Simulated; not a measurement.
## Relaxing cobalt (beta-Sn type)

Level of theory: DFT, LDA (PW92), plane waves (420 eV) with PAW, scalar-relativistic. The PAW files were generated under PBE, with cores re-solved for the functional.

k-point mesh 15×15×10, Fermi-Dirac smearing 0.05 eV, starting moments 1.70, -1.70 μB. Cell and atoms relax.

Starting structure:

```yaml
crystal:
  lattice:
    - [-2.19998, 2.19998, 1.20119]
    - [2.19998, -2.19998, 1.20119]
    - [2.19998, 2.19998, -1.20119]
  atoms:
    - { symbol: Co, position: [0.00000, 0.00000, 0.00000] }
    - { symbol: Co, position: [0.75000, 0.25000, 0.50000] }
```

What cell does the relaxation end in?

P6_3/mmc (spin ignored) with a = 2.430 Å, c = 3.916 Å (c/a = 1.612); 10.01 Å³ per atom against 11.63 at the start (-13.9 %).

The cell has left the beta-Sn structure type; it ends in P6_3/mmc.

How much energy does the relaxation gain?

641.6 meV per atom.

The k-point mesh keeps fewer symmetry operations than the starting structure has, so the cell can leave it.

Which magnetic state does it end in?

ferromagnetic, net 1.51 μB per atom; moments 1.55 ×2 μB.

The run behind this (2 atoms in its input) took 25 min of wall time on 2 threads of Arm Neoverse V1, with a peak memory of 0.87 GiB. Launch command: `dft run input.yaml --threads 2 --pin off --max-ram 5120MiB --backend cpu --events-out ev --progress --plain --runs-dir out`. The host was shared with other jobs. The program was a development build.
